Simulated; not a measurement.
# LaAgSb2: further runs on the relaxed cell

An exercise on one series of results from a longer session: the logs are not shown, and one member is left open.

Program: an electronic-structure code. Level of theory: DFT PBE, scalar-relativistic, plane waves, PAW. These are calculated values, not measurements.

## The starting structure

Symmetry: P4/nmm, No. 129, tetragonal system. The conventional cell has a = 4.434 Å, b = 4.434 Å, c = 10.957 Å, α = 90.00°, β = 90.00°, γ = 90.00°. La (site symmetry 4mm) is surrounded by 8 Sb at 3.28 to 3.44 Å and 4 Ag at 3.61 Å. Around Ag (site symmetry -4m2) lie 4 Sb at 2.90 Å and 4 Ag at 3.13 to 3.14 Å. Sb (site symmetry -4m2) has 4 Sb at 3.13 to 3.14 Å and 4 La at 3.44 Å as nearest neighbours. Sb (site symmetry 4mm) has 4 Ag at 2.90 Å and 4 La at 3.28 Å as nearest neighbours.

As a file:

```
CELL_PARAMETERS angstrom
3.13495 -3.13509 0.00000
3.13495 3.13509 0.00000
0.00000 0.00000 10.95696
ATOMIC_POSITIONS crystal
La 0.75000 0.25000 0.24008
La 0.25000 0.75000 0.75992
Ag 0.25000 0.25000 0.50000
Ag 0.75000 0.75000 0.50000
Sb 0.25000 0.25000 0.00000
Sb 0.75000 0.75000 0.00000
Sb 0.75000 0.25000 0.67055
Sb 0.25000 0.75000 0.32945
```

This cell was relaxed beforehand with the same method: volume 26.92 Å³/atom, gap on the mesh none (metal).

The first run:

File input.yaml:

```yaml
crystal:
  lattice:
    - [3.1032828009, -3.1034218053, 0.0]
    - [3.1032828009, 3.1034218053, 0.0]
    - [0.0, 0.0, 10.8462750772]
  atoms:
    - { symbol: La, position: [0.75, 0.25, 0.2400824163] }
    - { symbol: La, position: [0.25, 0.75, 0.7599175837] }
    - { symbol: Ag, position: [0.25, 0.25, 0.5] }
    - { symbol: Ag, position: [0.75, 0.75, 0.5] }
    - { symbol: Sb, position: [0.25, 0.25, 0.0] }
    - { symbol: Sb, position: [0.75, 0.75, 0.0] }
    - { symbol: Sb, position: [0.75, 0.25, 0.6705549052] }
    - { symbol: Sb, position: [0.25, 0.75, 0.3294450948] }
basis:
  ecutwfc: 420
kpoints:
  mp_grid: { grid: [8, 8, 4] }
hamiltonian:
  xc: pbe
scf:
  occupations: { method: gaussian, width: 0.1 }
output:
  forces: true
  stress: true
  eigenvalues: true
relax:
  adjacent_minimum: "off"
  f_tol: 0.01
  max_steps: 30
  cell: { stress_tol: 0.1, fix: [volume] }
```

Command:

```console
$ dft run input.yaml --threads 4 --pin off --max-ram 10240MiB --backend cpu --events-out ev --progress --plain --runs-dir out
```

Steps of the session up to this table: The cell scaled to 0.97 of its volume; Volume × 1.03; The cell scaled to 0.94 of its volume; Volume × 1.06; Point at V/V0 = 0.91; Volume × 1.10; Point at V/V0 = 0.88.

One of the session's tables, all rows but one given; the rest of the session is left out.

It belongs to the step «Equation of state». 

```
volume (Å³/atom)  energy above the lowest point (meV/atom)  pressure (GPa)
          23.692                                      92.3           10.19
          24.499                                      49.1            7.00
          25.307                                      20.7            4.28
          26.115                                         ?               ?
          26.922                                       0.0            0.01
          27.730                                       4.2           -1.66
          28.538                                      16.3           -3.08
          29.614                                      42.3           -4.64
```

Q: Estimate the row for volume (Å³/atom) = 26.115 from the others.

Worked estimate for «energy above the lowest point (meV/atom)». A straight line through the neighbours (25.307, 20.7) and (26.922, 0.0) gives 20.7 + (0.0 − 20.7) × (26.115 − 25.307) / (26.922 − 25.307) = 10.3; a parabola fitted to 4 rows on both sides gives 4.9.

The run gave: energy above the lowest point (meV/atom): 4.9; pressure (GPa): 1.97. In «energy above the lowest point (meV/atom)» the line misses by +5.4 and the parabola by 0.0.

To keep in mind: Warnings in the runs' records: near symmetry operations not taken, structure snapped to symmetry.

Wall-clock times with 8 atoms in the input, where recorded: PBE fixed-volume relaxation (7 runs), 49 to 72 s each; PBE cell relaxation, 69 s. They ran on 4 threads of Arm Neoverse V1. This isn't a like-for-like benchmark. The hosts were shared with other jobs. The program was a development build.
